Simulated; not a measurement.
Method: DFT PBE, scalar-relativistic, plane waves, PAW. All cells share a 420 eV cutoff and Γ-centred k meshes spaced at most about 0.3 Å⁻¹ (about 0.25 or finer for metals, 2π included). No spin polarisation.

Each guess is relaxed in cell and atoms at zero pressure, on a coarse mesh first where it starts far from rest and then on a converged one. The steps can't lower the symmetry of the start, but it can rise. Energies are static (0 K, no zero-point motion).

Two unrelaxed guesses for CdHg3S4:

A.

```yaml
crystal:
  lattice:
    - [4.13202, 0.00000, 0.00000]
    - [0.00000, 4.13202, 0.00000]
    - [0.00000, 0.00000, 11.68710]
  atoms:
    - { symbol: Cd, position: [0.50000, 0.50000, 0.50000] }
    - { symbol: Hg, position: [0.00000, 0.00000, 0.75000] }
    - { symbol: Hg, position: [0.50000, 0.50000, 0.00000] }
    - { symbol: Hg, position: [0.00000, 0.00000, 0.25000] }
    - { symbol: S, position: [0.50000, 0.00000, 0.87500] }
    - { symbol: S, position: [0.00000, 0.50000, 0.12500] }
    - { symbol: S, position: [0.50000, 0.00000, 0.37500] }
    - { symbol: S, position: [0.00000, 0.50000, 0.62500] }
```

B.

```yaml
crystal:
  lattice:
    - [4.13202, 0.00000, 0.00000]
    - [0.00000, 4.13202, 0.00000]
    - [0.00000, 0.00000, 11.68710]
  atoms:
    - { symbol: Cd, position: [0.50000, 0.50000, 0.00000] }
    - { symbol: Hg, position: [0.00000, 0.00000, 0.75000] }
    - { symbol: Hg, position: [0.00000, 0.00000, 0.25000] }
    - { symbol: Hg, position: [0.50000, 0.50000, 0.50000] }
    - { symbol: S, position: [0.50000, 0.00000, 0.12500] }
    - { symbol: S, position: [0.00000, 0.50000, 0.37500] }
    - { symbol: S, position: [0.50000, 0.00000, 0.62500] }
    - { symbol: S, position: [0.00000, 0.50000, 0.87500] }
```

Question: Do they relax into the same structure? If not, which is lower?

Answer: Yes. Both fall into one structure. A: P-4m2 at 24.9 Å³/atom → P-4m2 at 26.7 Å³/atom; B: P-4m2 at 24.9 Å³/atom → P-4m2 at 26.7 Å³/atom. Conventional cell: a = 4.229 Å, c = 11.929 Å. Cd has 4 S at 2.57 Å; Hg on a site of symmetry 2mm has 4 S at 2.59 Å; Hg on a site of symmetry -4m2 has 4 S at 2.59 Å; S on its first site has 2 Cd at 2.57 Å and 2 Hg at 2.59 Å; 1 more site not described.

```
Cd Hg S
1.0
     4.22872    0.00000    0.00000
     0.00000    4.22872    0.00000
     0.00000    0.00000   11.92885
Cd Hg S
1 3 4
Direct
  0.50000 0.50000 0.00000
  0.00000 0.00000 0.75169
  0.00000 0.00000 0.24831
  0.50000 0.50000 0.50000
  0.50000 0.00000 0.12233
  0.00000 0.50000 0.37417
  0.50000 0.00000 0.62583
  0.00000 0.50000 0.87767
```

Ends held by symmetry can be saddle points. Spin–orbit coupling, which can matter for Hg, is left out.
